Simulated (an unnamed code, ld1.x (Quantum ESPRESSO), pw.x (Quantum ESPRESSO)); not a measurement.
## Equation-of-state test of one TM potential (niobium)

ld1.x (Quantum ESPRESSO) 7.5 input, shortened:

```
&input
   title='Nb', zed=41., rel=1, dft='PBE', iswitch=3,
   config='[Kr] 4d4 4f-2 5s1 5p0'
 /
 &inputp
   pseudotype=2, tm=.true., lloc=-2, rcloc=2.30,
   nlcc=.false.
 /
4
5S  1  0   1.00   0.00  2.20  2.20  0.0
5P  2  1   0.00   0.00  3.40  3.40  0.0
4D  3  2   4.00   0.00  2.05  2.05  0.0
4F  4  3  -2.00   0.40  3.10  3.10  0.0
 &test
   configts(1)='4d4 5s1 5p0'
 /
```

Crystal test: bcc Nb in pw.x 7.5, no spin, 14³ k-points, Fermi–Dirac smearing 0.01 Ry, cutoffs 50/200 Ry. The reference is all-electron LAPW (unnamed code) with the same functional, mesh and smearing; V0 and B0 come from Birch–Murnaghan fits to the pressures at five volumes. Errors are pseudo minus all-electron; Δ is the rms difference of the E(V) curves that follow from these fits, minima aligned, over ±6 % about the mean V0. Mesh and smearing are coarse, so the numbers serve the comparison and aren't converged zero-temperature values; the lattice is a test structure that the element need not adopt.

```json
{"V (Å³/atom)": "17.270", "P all-electron (GPa)": "9.63", "P pseudo (GPa)": "4.84"}
{"V (Å³/atom)": "17.725", "P all-electron (GPa)": "4.62", "P pseudo (GPa)": "0.52"}
{"V (Å³/atom)": "18.179", "P all-electron (GPa)": "0.16", "P pseudo (GPa)": "-3.35"}
{"V (Å³/atom)": "18.633", "P all-electron (GPa)": "-3.83", "P pseudo (GPa)": "-6.81"}
{"V (Å³/atom)": "19.088", "P all-electron (GPa)": "-7.38", "P pseudo (GPa)": "-9.91"}
```

All-electron: a0 = 3.314 Å (V0 = 18.20 Å³/atom), B0 = 167.9 GPa.

Pseudopotential: mean pressure error (GPa): -3.58; a0 (Å): 3.289; a0 error (%): -0.76; B0 error (%): -6.2; Δ (meV/atom): 15.0. The largest radius (3.40 bohr) exceeds half the bond length (2.71 bohr), so the spheres overlap, which is one possible source of error among others. This is a poor potential for the solid. The logarithmic derivative shows an extra or strongly shifted pseudo pole above the reference energy (s near 0.89 Ry).

**Question.** At the middle volume, how do free energy and pressure move when the wave cutoff is lowered (ecutrho kept at four times it)?

**Answer.**

```json
{"cutoff (Ry)": "22", "shift of F (meV/atom)": "+1408.1", "shift of P (GPa)": "-37.44"}
{"cutoff (Ry)": "30", "shift of F (meV/atom)": "+157.4", "shift of P (GPa)": "-7.81"}
{"cutoff (Ry)": "40", "shift of F (meV/atom)": "+7.0", "shift of P (GPa)": "-0.45"}
```

Input at the middle volume:

```
&control
  calculation='scf', prefix='x', pseudo_dir='./', outdir='./tmp', tstress=.true., disk_io='none'
/
&system
  ibrav=0, nat=1, ntyp=1, ecutwfc=50, ecutrho=200, nbnd=9,
  occupations='smearing', smearing='fd', degauss=0.01
/
&electrons
  conv_thr=1e-09, mixing_beta=0.4, electron_maxstep=70
/
ATOMIC_SPECIES
Nb 1.0 Nb.UPF
CELL_PARAMETERS angstrom
  -1.65641822 1.65641822 1.65641822
  1.65641822 -1.65641822 1.65641822
  1.65641822 1.65641822 -1.65641822
ATOMIC_POSITIONS crystal
Nb 0.0000 0.0000 0.0000
K_POINTS automatic
14 14 14 0 0 0
```

```bash
pw.x < Nb.scf.in > Nb.scf.out
```

Lines of the output:

```
Message from routine setup:
     using ibrav=0 with symmetry is DISCOURAGED, use correct ibrav instead
     lattice parameter (alat)  =       5.4216  a.u.
     unit-cell volume          =     122.6780 (a.u.)^3
     number of electrons       =         5.00
     number of Kohn-Sham states=            9
     kinetic-energy cutoff     =      50.0000  Ry
     charge density cutoff     =     200.0000  Ry
     scf convergence threshold =      1.0E-09
     Exchange-correlation= PBE
     number of k points=   104  Fermi-Dirac smearing, width (Ry)=  0.0100
     iteration #  1     ecut=    50.00 Ry     beta= 0.40
     total energy              =     -10.37216493 Ry
     estimated scf accuracy    <       0.10410327 Ry
     iteration #  2     ecut=    50.00 Ry     beta= 0.40
     total energy              =     -10.36785120 Ry
     estimated scf accuracy    <       0.01900998 Ry
     iteration #  3     ecut=    50.00 Ry     beta= 0.40
     total energy              =     -10.37126770 Ry
     estimated scf accuracy    <       0.00035162 Ry
     iteration #  4     ecut=    50.00 Ry     beta= 0.40
     total energy              =     -10.37128711 Ry
     estimated scf accuracy    <       0.00031454 Ry
     iteration #  5     ecut=    50.00 Ry     beta= 0.40
     total energy              =     -10.37133760 Ry
     estimated scf accuracy    <       0.00000116 Ry
     iteration #  6     ecut=    50.00 Ry     beta= 0.40
     total energy              =     -10.37133887 Ry
     estimated scf accuracy    <       0.00000021 Ry
     iteration #  7     ecut=    50.00 Ry     beta= 0.40
     total energy              =     -10.37133891 Ry
     estimated scf accuracy    <       0.00000001 Ry
     iteration #  8     ecut=    50.00 Ry     beta= 0.40
     total energy              =     -10.37133892 Ry
     estimated scf accuracy    <          1.5E-09 Ry
     iteration #  9     ecut=    50.00 Ry     beta= 0.40
     the Fermi energy is    10.9234 ev
!    total energy              =     -10.37133892 Ry
     estimated scf accuracy    <          2.0E-10 Ry
     smearing contrib. (-TS)   =      -0.00661852 Ry
     The total energy is F=E-TS. E is the sum of the following terms:
     one-electron contribution =       7.12917672 Ry
     hartree contribution      =       0.13183244 Ry
     xc contribution           =      -3.09287042 Ry
     ewald contribution        =     -14.53285914 Ry
     convergence has been achieved in   9 iterations
          total   stress  (Ry/bohr**3)                   (kbar)     P=      -33.50
     Message from routine punch:
     Nothing written, as per user request (disk_io='none')
```

The run at the middle volume (104 k-points, 9 iterations) took about 8 s on one core of a shared host (Neoverse-V1, 32 threads, 247 GiB, load 20).
